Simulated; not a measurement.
**Structure optimisation: vanadium, A15**

Computed with an electronic-structure code, DFT, PBE, plane waves (420 eV) with PAW, scalar-relativistic.

k-point mesh 5×5×5, Fermi-Dirac smearing 0.1 eV, no spin polarisation. Cell and atoms relax.

Starting structure:

```
CELL_PARAMETERS angstrom
4.80030 0.00000 0.00000
0.00000 4.80030 0.00000
0.00000 0.00000 4.80030
ATOMIC_POSITIONS crystal
V 0.00000 0.00000 0.00000
V 0.50000 0.50000 0.50000
V 0.25000 0.00000 0.50000
V 0.75000 0.00000 0.50000
V 0.50000 0.25000 0.00000
V 0.50000 0.75000 0.00000
V 0.00000 0.50000 0.25000
V 0.00000 0.50000 0.75000
```

**Question.** The pressure at the start is -1.5 GPa. By how much does the volume change?

**Answer.** From 13.83 to 13.72 Å³ per atom, -0.8 %. The final cell has a = 4.787 Å.

**Question.** How much energy does the relaxation gain?

**Answer.** 0.5 meV per atom.

Cost: the PBE relaxation behind this (8 atoms in its input) took 17 s of wall time on 2 threads (processor not recorded). The program was a development build.
